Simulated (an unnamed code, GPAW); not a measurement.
# CsCl with PBE in single-zeta orbitals from a Python script

These are simulated results from GPAW 26.7.0, not measurements. The cell was built from a prototype and was relaxed with r2SCAN in plane waves (unnamed code). Not every such cell is a known phase. All runs are without spin polarisation.

The symmetry is F-43m (No. 216, cubic); a = 7.811 Å in the conventional setting, 59.58 Å³ an atom. Cs has 4 Cl at 3.38 Å; Cl has 4 Cs at 3.38 Å.

The basis is minimal: single zeta, one radial function for each shell that the log's basis lists. It describes the filled bands fairly and the empty ones poorly.

run.py reads:

```python
import json
from ase import Atoms
from gpaw import GPAW, PW, FermiDirac

atoms = Atoms(['Cs', 'Cl'],
              cell=[[0.0, 3.90564, 3.90564], [3.90564, 0.0, 3.90564], [3.90564, 3.90564, 0.0]],
              scaled_positions=[[-0.0, 0.0, 0.0], [0.25, 0.25, 0.25]],
              pbc=True)
calc = GPAW(mode='lcao', basis='sz(dzp)', h=0.2, xc='PBE', kpts={'size': (4, 4, 4), 'gamma': True},
            occupations=FermiDirac(0.02), maxiter=100, legacy_gpaw=True, txt='gpaw.txt')
atoms.calc = calc
res = {'energy': atoms.get_potential_energy(force_consistent=True)}
res['electrons'] = calc.get_number_of_electrons()
res['k'] = calc.get_ibz_k_points().tolist()
res['levels'] = [calc.get_eigenvalues(kpt=i).tolist() for i in range(len(res['k']))]
points = [[0.0, 0.0, 0.0], [-0.5, -0.5, 0.0], [-0.375, -0.375, 0.25], [-0.375, 0.0, 0.375], [0.0, 0.0, 0.5], [-0.5, -0.25, 0.25], [0.25, -0.5, -0.25]]
bands = calc.fixed_density(kpts=points, symmetry='off', txt='bands.txt')
res['points'] = [bands.get_eigenvalues(kpt=i).tolist() for i in range(len(points))]
json.dump(res, open('results.json', 'w'))
print('free energy (eV):', round(res['energy'], 5))
```

Command: `python run.py`.

The log gpaw.txt, trimmed of paths, versions and times, then the last line on the terminal. An iter line gives the energy in eV and the logarithms of the changes of orbitals (plane waves alone) and density (c: converged):

```
___ ___ ___ _ _ _
 |   |   |_  | | | |

 | | | | | . | | | |

 |__ |  _|___|_____|  26.7.0
 |___|_|

Input parameters:
  basis: sz(dzp)
  h: 0.2
  kpts: {gamma: True,
         size: (4, 4, 4)}
  maxiter: 100
  mode: lcao
  occupations: {fixmagmom: False,
                name: fermi-dirac,
                width: 0.02}
  xc: PBE

System changes: positions, numbers, cell, pbc, initial_charges, initial_magmoms

Initialize ...

species:
  Cs:
    name:    Caesium
    Z:       55.0
    valence: 9
    core:    46
    charge:  0.0  # [|e|]
    compensation charges:
      type: gauss
      rc: 0.33  # [Å]
      lmax: 2
    cutoffs:
      filter: 2.06  # [Å]
      core: 2.51  # [Å]
    projectors
    | kind |    occ | energy [eV] | rcut [Å] |

    |------|--------|-------------|----------|

    |   5s |  2.000 |     -26.706 |    1.164 |

    |   6s |  1.000 |      -2.085 |    1.164 |

    |   5p |  6.000 |     -13.523 |    1.058 |

    |    p |        |      13.688 |    1.058 |

    |    d |        |       0.000 |    1.058 |

    LCAO basis set for Cs:
      Name: sz(dzp)
      Number of radial functions: 5
      Number of spherical harmonics: 13
        l=0, rc=5.2188 Bohr: 5s-sz confined orbital
        l=0, rc=14.1406 Bohr: 6s-sz confined orbital
        l=1, rc=6.3281 Bohr: 5p-sz confined orbital
        l=1, rc=16.0000 Bohr: 6p-sz confined orbital
        l=2, rc=16.0000 Bohr: 5d-sz confined orbital
      Number of RI-basis functions 0

  Cl:
    name:    Chlorine
    Z:       17.0
    valence: 7
    core:    10
    charge:  0.0  # [|e|]
    compensation charges:
      type: gauss
      rc: 0.25  # [Å]
      lmax: 2
    cutoffs:
      filter: 1.40  # [Å]
      core: 1.49  # [Å]
    projectors
    | kind |    occ | energy [eV] | rcut [Å] |

    |------|--------|-------------|----------|

    |   3s |  2.000 |     -20.689 |    0.794 |

    |   3p |  5.000 |      -8.594 |    0.794 |

    |    s |        |       6.523 |    0.794 |

    |    p |        |      18.617 |    0.794 |

    |    d |        |       0.000 |    0.794 |

    LCAO basis set for Cl:
      Name: sz(dzp)
      Number of radial functions: 2
      Number of spherical harmonics: 4
        l=0, rc=5.1719 Bohr: 3s-sz confined orbital
        l=1, rc=6.2656 Bohr: 3p-sz confined orbital
      Number of RI-basis functions 0

Reference energy: -224355.025882  # eV

Spin-paired calculation

Convergence criteria:
 Maximum [total energy] change in last 3 cyles: 0.0005 eV / valence electron
 Maximum integral of absolute [dens]ity change: 0.0001 electrons / valence electron
 Maximum integral of absolute [eigenst]ate change: 4e-08 eV^2 / valence electron
 Maximum number of scf [iter]ations: 100
 (Square brackets indicate name in SCF output, whereas a 'c' in
 the SCF output indicates the quantity has converged.)

Symmetries present (total): 24

  ( 1  0  0)  ( 1  0  0)  ( 1  0 -1)  ( 1  0 -1)  ( 1 -1  0)  ( 1 -1  0)
  ( 0  1  0)  ( 0  0  1)  ( 0  1 -1)  ( 0  0 -1)  ( 0 -1  1)  ( 0 -1  0)
  ( 0  0  1)  ( 0  1  0)  ( 0  0 -1)  ( 0  1 -1)  ( 0 -1  0)  ( 0 -1  1)

  ( 0  1  0)  ( 0  1  0)  ( 0  1 -1)  ( 0  1 -1)  ( 0  0  1)  ( 0  0  1)
  ( 1  0  0)  ( 0  0  1)  ( 1  0 -1)  ( 0  0 -1)  ( 1  0  0)  ( 0  1  0)
  ( 0  0  1)  ( 1  0  0)  ( 0  0 -1)  ( 1  0 -1)  ( 0  1  0)  ( 1  0  0)

  ( 0  0 -1)  ( 0  0 -1)  ( 0 -1  1)  ( 0 -1  1)  ( 0 -1  0)  ( 0 -1  0)
  ( 1  0 -1)  ( 0  1 -1)  ( 1 -1  0)  ( 0 -1  0)  ( 1 -1  0)  ( 0 -1  1)
  ( 0  1 -1)  ( 1  0 -1)  ( 0 -1  0)  ( 1 -1  0)  ( 0 -1  1)  ( 1 -1  0)

  (-1  1  0)  (-1  1  0)  (-1  0  1)  (-1  0  1)  (-1  0  0)  (-1  0  0)
  (-1  0  1)  (-1  0  0)  (-1  1  0)  (-1  0  0)  (-1  1  0)  (-1  0  1)
  (-1  0  0)  (-1  0  1)  (-1  0  0)  (-1  1  0)  (-1  0  1)  (-1  1  0)

64 k-points: 4 x 4 x 4 Monkhorst-Pack grid + [1/8,1/8,1/8]
8 k-points in the irreducible part of the Brillouin zone
       k-points in crystal coordinates                weights
   0:     0.00000000    0.00000000    0.00000000          1/64
   1:     0.25000000    0.25000000    0.00000000          6/64
   2:     0.25000000    0.25000000    0.25000000          8/64
   3:     0.50000000    0.25000000   -0.25000000          6/64
   4:     0.50000000    0.25000000    0.25000000         12/64
   5:     0.50000000    0.50000000    0.00000000          3/64
   6:     0.50000000    0.50000000    0.25000000         24/64
   7:     0.50000000    0.50000000    0.50000000          4/64

Wave functions: LCAO
  Diagonalizer: Serial LAPACK
  Atomic Correction: dense with blas
  Data-type: complex

Occupation numbers: Fermi-Dirac:
  width: 0.0200  # eV

Eigensolver
   LCAO using direct dense diagonalizer

Densities:
  Coarse grid: 24*24*24 grid
  Fine grid: 48*48*48 grid
  Total Charge: 0.000000

Density mixing:
  Method: separate
  Backend: msr1
  Linear mixing parameter: 0.05
  old densities: 10
  Width of damping distribution: 1.1
  Damping of long wavelength oscillations: 20

Hamiltonian:
  XC and Coulomb potentials evaluated on a 48*48*48 grid
  Using the PBE Exchange-Correlation functional
  Interpolation: tri-quintic (5. degree polynomial)
  Poisson solver: FastPoissonSolver using
    Stencil: 12*3+1=37 point O(h^6) finite-difference Laplacian
    FFT axes: [np.int64(0), np.int64(1), np.int64(2)]
    FST axes: []

XC parameters: PBE with 2 nearest neighbor stencil

Total number of cores used: 1

Number of atoms: 2
Number of atomic orbitals: 17
Number of bands in calculation: 9
Number of valence electrons: 16
Bands to converge: occupied
Positions:
   0 Cs     0.000000    0.000000    0.000000    ( 0.0000,  0.0000,  0.0000)
   1 Cl     1.952820    1.952820    1.952820    ( 0.0000,  0.0000,  0.0000)

Unit cell:
           periodic     x           y           z      points  spacing
  1. axis:    yes    0.000000    3.905640    3.905640    24     0.1879
  2. axis:    yes    3.905640    0.000000    3.905640    24     0.1879
  3. axis:    yes    3.905640    3.905640    0.000000    24     0.1879

  Lengths:   5.523409   5.523409   5.523409
  Angles:   60.000000  60.000000  60.000000

Effective grid spacing dv^(1/3) = 0.2050

iter:   1    -6.313683        c
iter:   2    -6.229275        c -1.13
iter:   3    -5.880245        c -1.16
iter:   4    -5.878506        c -1.70
iter:   5    -5.879933c       c -1.93
iter:   6    -5.879877c       c -3.01
iter:   7    -5.879859c       c -3.28
iter:   8    -5.879858c       c -4.22c

Converged after 8 iterations.

Energy contributions relative to reference atoms: (reference = -224355.025882)

Kinetic:         +5.453810
Potential:       -4.752895
External:        +0.000000
XC:              -6.888879
Entropy (-ST):   -0.000000
Local:           +0.308105
SIC:             +0.000000
--------------------------
Free energy:     -5.879858
Extrapolated:    -5.879858

Showing only first 2 kpts
 Kpt  Band  Eigenvalues  Occupancy
  0     6     -1.17565    2.00000
  0     7     -1.17438    2.00000
  0     8      3.24292    0.00000

  1     6     -1.06959    2.00000
  1     7     -1.06868    2.00000
  1     8      4.24022    0.00000

Fermi level: 0.17535

Gap: 4.180 eV
Transition (v -> c):
  (s=0, k=3, n=7, [0.50, 0.25, -0.25]) -> (s=0, k=0, n=8, [0.00, 0.00, 0.00])
Direct/indirect transitions are different
Direct gap: 4.417 eV
Transition at: (s=0, k=0, n=7, [0.00, 0.00, 0.00])

free energy (eV): -5.87986
```

The gap in the log is over the mesh alone; results.json adds the listed points. PBE in single-zeta orbitals gives a gap of 4.18 eV. On the same cell, plane-wave PBE (unnamed code, 6×6×6 k points and the special points) gives a gap of 4.33 eV and r2SCAN a gap of 4.93 eV; on shared hosts these took about 3.6 and 9 core-seconds on the 2-atom cell. Spin-orbit coupling, left out in all these runs, can cut or reorder the gap by tenths of an eV, up to about 1 eV with Pb or Bi.

Spin-orbit coupling is left out.
